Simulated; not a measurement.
## Structures of V$_{3}$P: which is lowest?

Plane-wave DFT with scalar-relativistic PAW potentials, cutoff 420 eV, Γ-centred meshes chosen by cell and gap, Gaussian smearing with energies taken to zero width. Every cell was relaxed (cell and atoms) in a run of its own, within the symmetry of its start. Functional: PBE.

Relaxed structures (starts from databases or built by putting these elements on another compound's sites):
A. Pm-3m, 4 atoms in the computed cell, a = 3.692 Å; sites (symmetry × multiplicity) V 4/mm.m × 3, P m-3m × 1; start: built
B. Fm-3m, 4 atoms in the computed cell, a = 5.830 Å; sites (symmetry × multiplicity) V -43m × 8 + m-3m × 4, P m-3m × 4; start: built

**Question.** Rank them by energy. Could pressure change the order?

**Answer.**
```csv
structure,group,E − E(lowest) (meV/atom),V (Å³/atom),gap on mesh (eV)
A,Pm-3m,0.0,12.59,0.00
B,Fm-3m,143,12.38,0.00
```

A is lowest, 143 meV/atom under B. The two lowest differ in volume by under 3 %, too little for a first-order estimate of what pressure does to that pair (other pairs aren't weighed here); with rigid cells even 3 % in favour of the higher one would need about 60 GPa. Other structures may lie lower than all of these, and vibrations aren't counted.

Time and hardware: two timed runs behind this (PBE cell relaxation; inputs of 4 atoms) took 14 s of wall time each, on one thread of Arm Neoverse V2 or Intel Xeon Platinum 8259CL (Skylake/Cascade Lake). The hosts were shared, so the times are rough. The program was a development build.
